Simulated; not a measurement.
**What DFT gives for SnCNO**

```xyz
8
Lattice="5.8073 0.0000 0.0000 0.0000 6.7613 0.0000 0.0000 0.0000 3.6247" Properties=species:S:1:pos:R:3 pbc="T T T"
N     4.5675    1.6903    0.8014
N     1.2399    5.0710    2.8233
Sn    0.0000    0.0000    0.0000
Sn    0.0000    3.3806    0.0000
O     2.1905    1.6903    1.6003
O     3.6168    5.0710    2.0244
C     3.3636    1.6903    1.1813
C     2.4437    5.0710    2.4434
```

The numbers come from plane-wave PAW DFT: r2SCAN, no spin polarisation, 500 eV, 5×5×8 Γ-centred k points, fermi-dirac occupations (width 0.1 eV). Nothing was relaxed.

(1) Give the Bader charges.

(2) What does the stress say?

(3) What happens at the Fermi level?

(4) Which atom feels the largest force, and which way?

Origin: a known structure type with other elements, at an estimated volume, so it need not be a known compound. Caveats: many states at the Fermi level without spin polarisation, so a magnetic state may lie lower; atoms or cell far from equilibrium.

Results:

(1) Bader charges in e: Sn +0.87, C +1.73, N -1.42, O -1.18. In the mean C gives up most and N takes most.

(2) The pressure is -2.7 GPa (compression positive), so with the atoms held at these fractions the cell would first shrink; the forces are large, so a full relaxation may end otherwise. The principal stresses -14.2, -1.9, 7.9 GPa differ, so its shape would change too.

(3) It is a metal, with about 2.1 states/eV a cell as the mean within 0.25 eV of the Fermi level, mostly Sn p (84 %).

(4) The largest is on N1 (and as large on other atoms): 6.74 eV/Å, components (-6.41, 0.00, 2.08). It makes 0° with the line to a nearest neighbour, C7 at 1.26 Å, pointing towards it.

The run behind this (8 atoms in its input) took 3.5 min (wall time) on one thread (processor not recorded). Launch command: `dft run input.yaml --threads 1 --pin off --max-ram 2560MiB --backend cpu --events-out ev --progress --plain --runs-dir out`. The program was a development build.
